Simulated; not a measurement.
Start of a relaxation of Rb2PbO2:

```cif
data_structure
_symmetry_space_group_name_H-M 'R-3m:H'
_symmetry_Int_Tables_number 166
_cell_length_a 4.8505
_cell_length_b 4.8505
_cell_length_c 20.8066
_cell_angle_alpha 90.000
_cell_angle_beta 90.000
_cell_angle_gamma 120.000
_cell_volume 423.94
loop_
_atom_site_label
_atom_site_type_symbol
_atom_site_symmetry_multiplicity
_atom_site_Wyckoff_symbol
_atom_site_fract_x
_atom_site_fract_y
_atom_site_fract_z
_atom_site_occupancy
Rb1 Rb 6 c 0.66667 0.33333 0.76102 1
Pb1 Pb 3 a 0.00000 0.00000 0.00000 1
O1 O 6 c 0.00000 0.00000 0.68173 1
```

These are results of DFT PBE, scalar-relativistic, plane waves, PAW, not measurements. Cutoff 420 eV, Gaussian smearing, Γ-centred meshes. Cell and atoms relax first on a coarse mesh, the cell is then made exact in the group found at 0.06 to 0.08 Å, and last on a converged mesh; the steps can't lower the symmetry of their start. No spin polarisation.

A guess keeps its type if space group and coordination stay and the shape of the cell changes little (axis ratios within about 15 %, angles within 6°); the volume may change.

Task: Does it keep its structure type, or change into something else?

Result: It doesn't keep its type. The symmetry stays R-3m (No. 166). The volume per atom grows by 6.8 %, from 28.3 to 30.2 Å³. The shortest distance goes from 2.28 Å (Rb–O) to 2.65 Å (Pb–O). The ratio c/a of the conventional cell changes by a factor of 2.09. Counting neighbours within 15 % of an atom's shortest distance, the start has O 1, Pb 6, Rb 1 and the end O 6, Pb 6, Rb 3. In detail, at the end Rb is surrounded by 3 O at 2.69 Å and 3 Pb at 3.68 Å; Pb is surrounded by 6 O at 2.65 Å and 6 Rb at 3.68 Å; O has 3 Pb at 2.65 Å and 3 Rb at 2.69 Å.

```cif
data_structure
_symmetry_space_group_name_H-M 'R-3m:H'
_symmetry_Int_Tables_number 166
_cell_length_a 3.8763
_cell_length_b 3.8763
_cell_length_c 34.7848
_cell_angle_alpha 90.000
_cell_angle_beta 90.000
_cell_angle_gamma 120.000
_cell_volume 452.63
loop_
_atom_site_label
_atom_site_type_symbol
_atom_site_symmetry_multiplicity
_atom_site_Wyckoff_symbol
_atom_site_fract_x
_atom_site_fract_y
_atom_site_fract_z
_atom_site_occupancy
Rb1 Rb 6 c 0.66667 0.33333 0.75071 1
Pb1 Pb 3 a 0.00000 0.00000 0.00000 1
O1 O 6 c 0.00000 0.00000 0.70760 1
```

The last run used a 12×12×12 mesh for its 5-atom cell and Gaussian smearing of 0.10 eV. Spin–orbit coupling, which can matter for Pb, is left out. A structure relaxed within its symmetry needn't be a true minimum. Another cell of the same search, in Cmcm, lies 149 meV/atom lower, so this cell isn't the stable form at this level.

Time and hardware: 4 of the runs behind this (inputs of 5 to 10 atoms; 1 unconverged or failed) lasted 32 s to 5.1 min of wall time each, on one thread of Arm Neoverse V2. Launch command: `dft run input.yaml --threads 1 --pin off --max-ram 2560MiB --backend cpu --events-out ev --progress --plain --runs-dir out`. The hosts were shared, and the program was a development build.
